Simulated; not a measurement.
**Calculated with an electronic-structure code: Li2VO3, settings compared**

Run with:

```bash
dft run input.yaml --threads 1 --pin off --max-ram 2560MiB --backend cpu --events-out ev --progress --plain --runs-dir out
```

The input file (plane waves):

```yaml
crystal:
  lattice:
    - [0.077944, 3.98532, -0.047052]
    - [4.221572, -1.908872, 0.062992]
    - [-0.02881, 0.036923, -3.264588]
  atoms:
    - { symbol: Li, position: [0.685222, 0.333393, 0.467608] }
    - { symbol: Li, position: [0.332957, 0.687672, 0.496498] }
    - { symbol: O, position: [0.489518, 0.998068, 0.014469] }
    - { symbol: O, position: [0.826572, 0.714532, 0.50336] }
    - { symbol: O, position: [0.172817, 0.303036, 0.495281] }
    - { symbol: V, position: [0.070621, 0.984999, 0.028178], spin: 0.7 }
kpoints:
  mp_grid: { grid: [5, 4, 6], shift: [0.0, 0.0, 0.0] }
magnetization:
  spin_polarized: true
scf:
  occupations: { method: fermi_dirac }
hamiltonian:
  pseudopotentials: { kind: paw }
  xc: pbe
basis:
  ecutwfc: 420
output:
  forces: true
  stress: true
  eigenvalues: true
```

Origin of the cell: a cell with a point defect, so it need not be a known compound.

The smearing width isn't typed, so it takes its default of 0.1 eV.

Output of this run (shortened):

```
SCF iter   1: F=—  HF=-5029.315253 eV  Δρ=5.44e-2  dr2=2.90e0  dr2_m=3.43e-1  M=0.999 μB ∫|m|=1.150 μB
SCF iter   2: F=—  HF=-5028.621394 eV  Δρ=3.35e-2  dr2=7.94e-1  dr2_m=1.42e-1  M=0.999 μB ∫|m|=1.143 μB
SCF iter   3: F=—  HF=-5028.551825 eV  Δρ=1.94e-2  dr2=2.80e-1  dr2_m=4.85e-2  M=0.999 μB ∫|m|=1.160 μB
SCF iter   4: F=—  HF=-5028.609869 eV  Δρ=3.34e-3  dr2=2.90e-2  dr2_m=4.73e-4  M=1.000 μB ∫|m|=1.177 μB
SCF iter   5: F=—  HF=-5028.611683 eV  Δρ=1.53e-3  dr2=1.06e-2  dr2_m=5.09e-5  M=1.000 μB ∫|m|=1.181 μB
[… 4 lines left out …]
SCF iter  10: F=—  HF=-5028.613896 eV  Δρ=4.94e-5  dr2=4.96e-6  dr2_m=1.25e-8  M=1.000 μB ∫|m|=1.179 μB
SCF iter  11: F=—  HF=-5028.613896 eV  Δρ=3.04e-5  dr2=1.57e-6  dr2_m=1.00e-8  M=1.000 μB ∫|m|=1.179 μB
SCF iter  12: F=—  HF=-5028.613896 eV  Δρ=1.65e-5  dr2=5.00e-7  dr2_m=2.71e-9  M=1.000 μB ∫|m|=1.179 μB
SCF iter  13: F=—  HF=-5028.613897 eV  Δρ=4.28e-6  dr2=4.43e-8  dr2_m=3.21e-10  M=1.000 μB ∫|m|=1.179 μB
SCF iter  14: F=-5028.613896 eV  HF=-5028.613897 eV  Δρ=6.45e-6  dr2=8.42e-8  dr2_m=2.65e-10  M=1.000 μB ∫|m|=1.179 μB
SCF 1 converged in 14 iterations: F = -5028.613896 eV  dr2 = 8.42e-8
SCF converged after 14 iterations
Magnetization: 0.9996 μB (18.9998 up, 18.0002 down)
Absolute magnetization: 1.1799 μB (∫|ρ↑−ρ↓|, with the PAW one-centre terms)
Spin contamination: 0.0109 ħ² per cell (⟨S²⟩ above its minimum at these occupations)
Per-site moments (μB) at R_I (Å): [(0.000418, 0.672457), (-1.786e-5, 0.676119), (-0.036487, 0.679203), (-0.007863, 0.672457), (-0.017140, 0.676119), (0.680762, 0.679203)]
Free energy (F): -5028.613896 eV
Harris-Foulkes:  -5028.613897 eV  (|F-HF|=7.35e-8)
Internal energy: -5028.597651 eV  (E = F + TS)
E sigma→0 (E₀):  -5028.605774 eV
Entropy (-TS):   -0.016246 eV (-2.708 meV/atom)
Fermi energy:    8.285407 eV
--- Per-component energies (eV) ---
  E_band       = -429.503429
  E_kinetic    = 909.633567
  E_local      = -2640.666696  (includes V_loc(G=0)·N_el)
  E_nonlocal   = 30.707617
  E_hartree    = 1038.063102
  E_xc         = -375.296801
  E_vxc        = -478.064961  (∫ρ·V_xc dr)
  E_paw        = -1627.536659  (= ΣΔE_a)
  E_vpaw       = -327.239073  (= ΣTr[D̂ρ^β])
  E_aug_tail   = 0.007606  (compensation charges beyond the density's cutoff)
  E_ewald      = -2363.509387
  E_smearing   = -0.016246  (= −TS)
  Σ components = -5028.613896   (vs F -5028.613896, Δ=0.00e0)
[… 2 lines left out …]
  atom   2  Li     1.236586     0.489473    -0.110861
  atom   3  O     -0.287840     1.806265     0.258379
  atom   4  O      3.042103     1.469709     0.021516
  atom   5  O     -3.534251    -0.372490     0.136963
  atom   6  V      1.351444    -3.515316    -0.167638
  max |Σ_I F_I| component: 9.24e-5 eV/Å
--- Stress (GPa, compression-positive) ---
       22.543140      -4.790933      -1.094739
       -4.790957      15.625632       1.789477
       -1.094733       1.789474     -21.147810
  P = ⅓ Tr σ = 5.6737 GPa (56.737 kbar)
```

The same input was run again with these changes:

1. `scf.initial_density.chi_scale` default → 0.0
2. `scf.n_extra_bands` default → 32
3. `scf.lower_state_search` default → "off"; `hamiltonian.hubbard` default → { sites: [{ species: V, l: d, u_eff: 8.0 }], double_counting: amf }; `kpoints.mp_grid.grid` [5, 4, 6] → [2, 2, 3]
4. `kpoints.mp_grid.grid` [5, 4, 6] → [8, 6, 9]

| run | end | SCF iterations | P (GPa) | max force component (eV/Å) | moment (μB) | ΔE(σ→0) (meV/atom) |
| --- | --- | --- | --- | --- | --- | --- |
| base | converged | 14 | 5.67 | 3.534 | 1.00 | 0 |
| 1 | converged | 13 | 5.67 | 3.534 | 1.00 | 0.00 |
| 2 | converged | 14 | 5.67 | 3.534 | 1.00 | 0.00 |
| 3 | converged | 34 | 8.20 | 3.301 | 1.00 | – |
| 4 | converged | 14 | 5.67 | 3.535 | 1.00 | -0.08 |

Energies are compared only where functional, datasets, charge and starting cell are the same.

Not properties of the system: run 3 (too coarse or loose: `kpoints.mp_grid.grid` = [2, 2, 3]).

Caveats of the base run: one start, so the magnetic state may not be the lowest; the k mesh is coarse if the cell is a metal.

The base run ran for 31 s of wall time on 1 CPU thread(s) of a shared host, from the program's own first density.
